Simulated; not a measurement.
This ZnBr₂ structure is the end of a relaxation. The cell was found from a structure generator's guess, not taken from experiment.

Level of theory: DFT PBE, scalar-relativistic, plane waves, PAW. Cutoff 420 eV, Γ-centred mesh, Gaussian smearing, no spin polarisation.

```yaml
crystal:
  lattice:
    - [7.81768, 0.00000, 0.00000]
    - [0.00000, 6.61822, 0.00000]
    - [-1.22487, 0.00000, 7.76109]
  atoms:
    - { symbol: Zn, position: [0.35916, 0.27229, 0.05473] }
    - { symbol: Zn, position: [0.64084, 0.77229, 0.94527] }
    - { symbol: Zn, position: [0.04341, 0.97410, 0.34832] }
    - { symbol: Zn, position: [0.95659, 0.47410, 0.65168] }
    - { symbol: Br, position: [0.60217, 0.50838, 0.15024] }
    - { symbol: Br, position: [0.39783, 0.00838, 0.84976] }
    - { symbol: Br, position: [0.32905, 0.12199, 0.33536] }
    - { symbol: Br, position: [0.11771, 0.49623, 0.94463] }
    - { symbol: Br, position: [0.88229, 0.99623, 0.05537] }
    - { symbol: Br, position: [0.67095, 0.62199, 0.66464] }
    - { symbol: Br, position: [0.88257, 0.12712, 0.55696] }
    - { symbol: Br, position: [0.11743, 0.62712, 0.44304] }
```

Energies over the elements count from the elements' standard structures at the same level, with no fitted energy shifts. The references include crystalline Br.

**Question.** Find its symmetry and describe it.

**Answer.** P2_1 (No. 4). Conventional cell: a = 7.818 Å, b = 6.618 Å, c = 7.857 Å, β = 99.0°. Zn on its first site is surrounded by 4 Br at 2.43–2.48 Å; Zn on its second site has 4 Br at 2.44–2.46 Å; Br on its first site is surrounded by 2 Zn at 2.43–2.48 Å; around Br on its second site lie 2 Zn at 2.45–2.46 Å; 2 more sites not described.

**Question.** What is its formation energy per atom?

**Answer.** −0.884 eV/atom. It lies below the elements, which doesn't yet make it stable against other compounds or structures.

**Question.** Is it a metal?

**Answer.** No, the gap on the 4×4×4 mesh is 3.09 eV.

The last run used a 4×4×4 mesh for its 12-atom cell and Gaussian smearing of 0.02 eV. Kohn–Sham gaps at this level usually fall short of measured ones. The reference form of Br is held partly by dispersion forces, which this level lacks. A later test with randomly moved atoms came back to the same energy, though modes that don't fit the test's cell weren't probed.

Wall time of the runs with 12 atoms in the input, where recorded: PBE single point, 5.2 s; PBE cell relaxation, 46 s. They ran on 4 threads of Arm Neoverse V2. Launch command: `dft run input.yaml --threads 4 --pin off --max-ram 8192MiB --backend cpu --events-out ev --progress --plain --runs-dir out`. Each time covers all that its run computed. The hosts were shared, so the times are rough. The program was a development build.
